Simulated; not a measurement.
Trial structures of Na3Nb2O: starts and ends

Theory: DFT PBE, scalar-relativistic, plane waves, PAW. Settings: cutoff 420 eV, Γ-centred meshes spaced at most about 0.3 Å⁻¹, and about 0.25 Å⁻¹ or finer for metals (2π included), Gaussian smearing. No spin polarisation in the final relaxations.

Each guess was relaxed in cell and atoms at zero pressure, within the symmetry of its start. Temperature and zero-point effects are left out. Coordination counts Na or Nb atoms around O (for each partner element, those within 1.25 times its shortest distance or 1.15 times the sum of covalent radii, where it is the nearest in units of that sum or under 1.3).

```csv
guess,made from,start group,V start (Å³/atom),end group,V end (Å³/atom),coordination at the end,gap on mesh (eV),E over the lowest end (meV/atom)
1,Li2PrO3 type,Cmmm,16.1,Cmmm,20.5,O 6,0,0
2,LaAl2Cu3 type,Cmmm,17.2,Cmmm,27.4,O 4,0,774
3,Zr2P3S type,P4mm,14.9,P4mm,19.3,O 4,0,433
4,CaSm2S3 type,P-3m1,15.7,P-3m1,18.8,O 6,0,48
5,Li3Tl2Cd type,P4/mmm,16.4,?,?,?,?,?
```

Guess 5 as it starts:

```cif
data_structure
_symmetry_space_group_name_H-M 'P4/mmm'
_symmetry_Int_Tables_number 123
_cell_length_a 3.1891
_cell_length_b 3.1891
_cell_length_c 9.6554
_cell_angle_alpha 90.000
_cell_angle_beta 90.000
_cell_angle_gamma 90.000
_cell_volume 98.20
loop_
_atom_site_label
_atom_site_type_symbol
_atom_site_symmetry_multiplicity
_atom_site_Wyckoff_symbol
_atom_site_fract_x
_atom_site_fract_y
_atom_site_fract_z
_atom_site_occupancy
Na1 Na 2 g 0.00000 0.00000 0.83907 1
Na2 Na 1 b 0.00000 0.00000 0.50000 1
Nb1 Nb 2 h 0.50000 0.50000 0.32482 1
O1 O 1 c 0.50000 0.50000 0.00000 1
```

Question: Predict the end of this guess and its energy over the lowest end.

Answer: It ends in space group P4/mmm (No. 123), with a = 2.720 Å, c = 14.965 Å, 18.5 Å³/atom and no gap. It lies 50 meV/atom over the lowest end, within the noise of guess 4 and below guess 3. Counting Na or Nb atoms around O, this end has O 8 and the lowest (guess 1) has O 6.

```cif
data_structure
_symmetry_space_group_name_H-M 'P4/mmm'
_symmetry_Int_Tables_number 123
_cell_length_a 2.7199
_cell_length_b 2.7199
_cell_length_c 14.9654
_cell_angle_alpha 90.000
_cell_angle_beta 90.000
_cell_angle_gamma 90.000
_cell_volume 110.71
loop_
_atom_site_label
_atom_site_type_symbol
_atom_site_symmetry_multiplicity
_atom_site_Wyckoff_symbol
_atom_site_fract_x
_atom_site_fract_y
_atom_site_fract_z
_atom_site_occupancy
Na1 Na 2 g 0.00000 0.00000 0.91236 1
Na2 Na 1 b 0.00000 0.00000 0.50000 1
Nb1 Nb 2 h 0.50000 0.50000 0.30283 1
O1 O 1 c 0.50000 0.50000 0.00000 1
```

Energies over the elements count from the elements' standard structures at the same level (O₂ as a molecule), with no fitted energy shifts.

Question: Is the lowest end bound against the elements?

Answer: No: its formation energy is +0.14 eV/atom. The separate elements lie lower, so it is unstable against them.

For metals, differences of a few meV/atom aren't resolved. A magnetic state wasn't ruled out in cells without spin, among them Cmmm at 20.5 Å³/atom, P-3m1, P4/mmm, P4mm, Cmmm at 27.4 Å³/atom. Cells relaxed within their symmetry can be saddle points. A lower structure may well exist outside this small set. Some candidate types were left out of the draw beforehand, so a known form may be missing.

Cost: 5 of the runs behind this (PBE cell relaxation; inputs of 6 atoms) needed 86 s to 4.6 min of wall time each (median 3.7 min), on one thread of Intel Xeon Platinum 8259CL (Skylake/Cascade Lake). Launch command: `dft run input.yaml --threads 1 --pin off --max-ram 2560MiB --backend cpu --events-out ev --progress --plain --runs-dir out`. The hosts were shared, and the program was a development build.
